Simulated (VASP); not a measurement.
**InGaN2: single point with r2SCAN**

Crystal: InGaN2.

```
Ga In N
1.0
     3.54953    0.00000    0.00000
    -1.77476    2.90931    0.00000
     0.00000    0.00000    5.50480
Ga In N
1 1 2
Direct
  0.33393 0.66787 0.00221
  0.66950 0.33900 0.49604
  0.32688 0.65376 0.35520
  0.66969 0.33937 0.89655
```

The cell was built by a generator and needn't be a form met in nature.

The cell isn't the ideal one: uniaxial_x strain +5.7%.

```
Program                : VASP 6.6.1
Task                   : single point
Functional             : r2SCAN
Potentials or basis    : VASP PAW PBE potentials, release 64 (Ga_d, In_d, N)
Cutoff                 : 520 eV
k mesh                 : 12 × 12 × 6
Occupations            : fermi-dirac, width 0.02 eV
Spin                   : no spin polarisation
Dipole correction      : no
Further INCAR settings : ALGO = Normal; EDIFF = 1e-06; NBANDS = 26
```

The pressure is -7.1 GPa, the largest force is 0.036 eV/Å and the band gap on the k mesh is 0.41 eV, direct.

Forces on the atoms (eV/Å):
```
Ga   0.000 -0.023 -0.016
In   0.000  0.008 -0.003
N    0.000 -0.003  0.036
N    0.000  0.018 -0.017
```

Stress tensor (GPa, compression positive):
```
-12.36   0.00   0.00
  0.00  -4.85   0.12
  0.00   0.12  -4.14
```

Levels at points of the mesh, in eV from the valence-band top:
| k point | band 16 | band 17 | band 18 | band 19 | band 20 | band 21 |
| --- | --- | --- | --- | --- | --- | --- |
| (0.00, 0.00, 0.00) | -0.28 | -0.21 | 0.00 | 0.41 | 3.24 | 8.01 |
| (0.50, 0.00, 0.00) | -2.51 | -2.04 | -0.83 | 4.37 | 5.29 | 5.59 |
| (0.00, 0.50, 0.00) | -2.97 | -1.92 | -1.16 | 3.76 | 4.65 | 5.57 |
| (0.00, 0.00, 0.50) | -0.88 | -0.55 | -0.25 | 2.63 | 3.33 | 6.93 |
| (0.50, 0.00, 0.50) | -1.97 | -1.46 | -1.43 | 3.68 | 4.22 | 6.58 |
| (0.00, 0.50, 0.50) | -2.04 | -1.86 | -1.44 | 3.43 | 4.04 | 6.51 |

Wall time 20 min on 1 thread of AMD EPYC 9R45 (Zen 5) (shared host), peak memory 0.44 GiB.

Caveat: the PAW data sets were made with another functional, which shifts forces and pressure a little; spin-orbit coupling is left out, which moves the levels of the heavy elements.
